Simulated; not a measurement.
System: Hf2N (fluorite prototype, strained and with displaced atoms), 3 atoms in the cell.

The calculation used a development build, PBE, all-electron LAPW, point nucleus.

k-mesh 2×2×2 shifted by (0.5, 0.5, 0.5) steps; Fermi–Dirac smearing of 0.15 eV; no spin polarisation; no spin–orbit coupling.

```
CELL_PARAMETERS angstrom
-2.72842 0.16379 2.73922
0.08336 2.98261 2.98637
-2.90031 2.90735 -0.00809
ATOMIC_POSITIONS crystal
N 0.76788 0.42260 0.48790
Hf 0.02350 0.78330 0.70478
Hf 0.47318 0.23780 0.18789
```

Task: What pressure does the calculation give?

Result: The pressure is 8.68 GPa, so at these settings the cell is compressed and would expand.

Task: Which atom feels the largest force? Give all forces.

Result: Hf2, 4.443 eV/Å.

| atom | Fx (eV/Å) | Fy (eV/Å) | Fz (eV/Å) |
| --- | --- | --- | --- |
| N1 | -0.129 | 0.548 | -0.089 |
| Hf2 | 1.484 | -2.547 | -3.324 |
| Hf3 | -1.355 | 2.000 | 3.413 |

The k-mesh is coarse, so these values belong to this mesh and can lie far from the converged ones. The elements were drawn onto a prototype; most such cells aren't known phases.
